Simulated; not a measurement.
Method: DFT PBE, scalar-relativistic, plane waves, PAW. All cells share a 420 eV cutoff and Γ-centred k meshes spaced at most about 0.3 Å⁻¹ (about 0.25 or finer for metals, 2π included). No spin polarisation.

Each guess is relaxed in cell and atoms at zero pressure, on a coarse mesh first where it starts far from rest and then on a converged one. The steps can't lower the symmetry of the start, but it can rise. Energies are static (0 K, no zero-point motion).

Two unrelaxed guesses for MgBe2SO2:

A.

```yaml
crystal:
  lattice:
    - [3.83795, 0.00000, 0.00000]
    - [0.00000, 3.83795, 0.00000]
    - [0.00000, 0.00000, 5.16039]
  atoms:
    - { symbol: Mg, position: [0.00000, 0.00000, 0.50000] }
    - { symbol: Be, position: [0.50000, 0.50000, 0.25370] }
    - { symbol: Be, position: [0.50000, 0.50000, 0.74630] }
    - { symbol: S, position: [0.00000, 0.00000, 0.00000] }
    - { symbol: O, position: [0.00000, 0.50000, 0.00000] }
    - { symbol: O, position: [0.50000, 0.00000, 0.00000] }
```

B.

```yaml
crystal:
  lattice:
    - [0.00000, 4.40394, 4.40394]
    - [4.40394, 0.00000, 4.40394]
    - [4.40394, 4.40394, 0.00000]
  atoms:
    - { symbol: Mg, position: [0.75000, 0.75000, 0.75000] }
    - { symbol: Mg, position: [0.50000, 0.50000, 0.50000] }
    - { symbol: Be, position: [0.62500, 0.62500, 0.62500] }
    - { symbol: Be, position: [0.62500, 0.62500, 0.12500] }
    - { symbol: Be, position: [0.62500, 0.12500, 0.62500] }
    - { symbol: Be, position: [0.12500, 0.62500, 0.62500] }
    - { symbol: S, position: [0.00000, 0.00000, 0.00000] }
    - { symbol: S, position: [0.25000, 0.25000, 0.25000] }
    - { symbol: O, position: [0.12500, 0.12500, 0.12500] }
    - { symbol: O, position: [0.12500, 0.12500, 0.62500] }
    - { symbol: O, position: [0.12500, 0.62500, 0.12500] }
    - { symbol: O, position: [0.62500, 0.12500, 0.12500] }
```

Question: Which guess leads to the lower structure, and by how much?

Answer: A ends lower, by 1.44 eV/atom. A: P4/mmm at 12.7 Å³/atom → P4/mmm at 12.6 Å³/atom; B: Fd-3m at 14.2 Å³/atom → Fd-3m at 20.2 Å³/atom. Counting O or S atoms around Be and Mg (for each partner element, those within 1.25 times its shortest distance or 1.15 times the sum of covalent radii, where it is the nearest in units of that sum or under 1.3; a plus sign parts groups by distance over the sum of covalent radii; the shortest distance is added where it exceeds 1.18 times the sum of covalent radii), the end of A has Mg 2, Be 4 from 2.3 Å and the end of B has Mg 4+6 from 4.3 Å, Be 6 from 4.1 Å. End of A. Conventional cell: a = 3.970 Å, c = 4.782 Å. Around Mg lie 2 S at 2.39 Å; around Be lie 1 Be at 2.28 Å, 4 O at 2.35 Å and 1 Be at 2.50 Å; S is surrounded by 4 O at 1.99 Å and 2 Mg at 2.39 Å; O is surrounded by 2 S at 1.99 Å and 4 Be at 2.35 Å. End of B. Conventional cell: a = 9.894 Å. Mg has 4 Be at 2.14 Å; around Be lie 2 Mg at 2.14 Å; S has 4 O at 2.14 Å; around O lie 2 S at 2.14 Å.

Cells without such a test can be saddle points. Shaken at random and relaxed again, the end of A falls into a cell with space group P1 (No. 1), 2.21 eV/atom lower and the lowest form computed, so it is a saddle point or a shallow minimum. Even the lowest of the cells shown lies +0.17 eV/atom against the elements. Some candidate types were left out of the draw beforehand, so a known form may be missing.
